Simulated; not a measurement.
The calculation used DFT PBE, scalar-relativistic, plane waves, PAW. Settings: cutoff 420 eV, Γ-centred meshes spaced at most about 0.3 Å⁻¹, and about 0.25 Å⁻¹ or finer for metals (2π included), Gaussian smearing. No spin polarisation.

These are static total energies at zero pressure.

Two forms of Al4VN2 were relaxed alike.

A.

```cif
data_structure
_symmetry_space_group_name_H-M 'P-3m1'
_symmetry_Int_Tables_number 164
_cell_length_a 3.0000
_cell_length_b 3.0000
_cell_length_c 12.0777
_cell_angle_alpha 90.000
_cell_angle_beta 90.000
_cell_angle_gamma 120.000
_cell_volume 94.13
loop_
_atom_site_label
_atom_site_type_symbol
_atom_site_symmetry_multiplicity
_atom_site_Wyckoff_symbol
_atom_site_fract_x
_atom_site_fract_y
_atom_site_fract_z
_atom_site_occupancy
Al1 Al 2 d 0.66667 0.33333 0.38422 1
Al2 Al 2 d 0.33333 0.66667 0.16690 1
V1 V 1 a 0.00000 0.00000 0.00000 1
N1 N 2 d 0.33333 0.66667 0.32313 1
```

B.

```cif
data_structure
_symmetry_space_group_name_H-M 'P-3m1'
_symmetry_Int_Tables_number 164
_cell_length_a 2.8750
_cell_length_b 2.8750
_cell_length_c 11.8046
_cell_angle_alpha 90.000
_cell_angle_beta 90.000
_cell_angle_gamma 120.000
_cell_volume 84.50
loop_
_atom_site_label
_atom_site_type_symbol
_atom_site_symmetry_multiplicity
_atom_site_Wyckoff_symbol
_atom_site_fract_x
_atom_site_fract_y
_atom_site_fract_z
_atom_site_occupancy
Al1 Al 2 d 0.66667 0.33333 0.20452 1
Al2 Al 2 d 0.33333 0.66667 0.40326 1
V1 V 1 a 0.00000 0.00000 0.00000 1
N1 N 2 d 0.66667 0.33333 0.88671 1
```

Problem. Which form is favoured at zero pressure, and by what margin per atom?

Solution. A is lower, by 74 meV/atom. A has space group P-3m1 (No. 164), 13.4 Å³/atom and no gap on its mesh; B has space group P-3m1 (No. 164), 12.1 Å³/atom and no gap. Counting Al or V atoms around N (for each partner element, those within 1.25 times its shortest distance or 1.15 times the sum of covalent radii, where it is the nearest in units of that sum or under 1.3), A has N 4 and B has N 6. The lower one is the more open, so pressure narrows the difference. Both come from invented guesses.

A magnetic state wasn't ruled out in cells without spin, among them P-3m1 at 13.4 Å³/atom, P-3m1 at 12.1 Å³/atom. Cells relaxed within their symmetry can be saddle points.
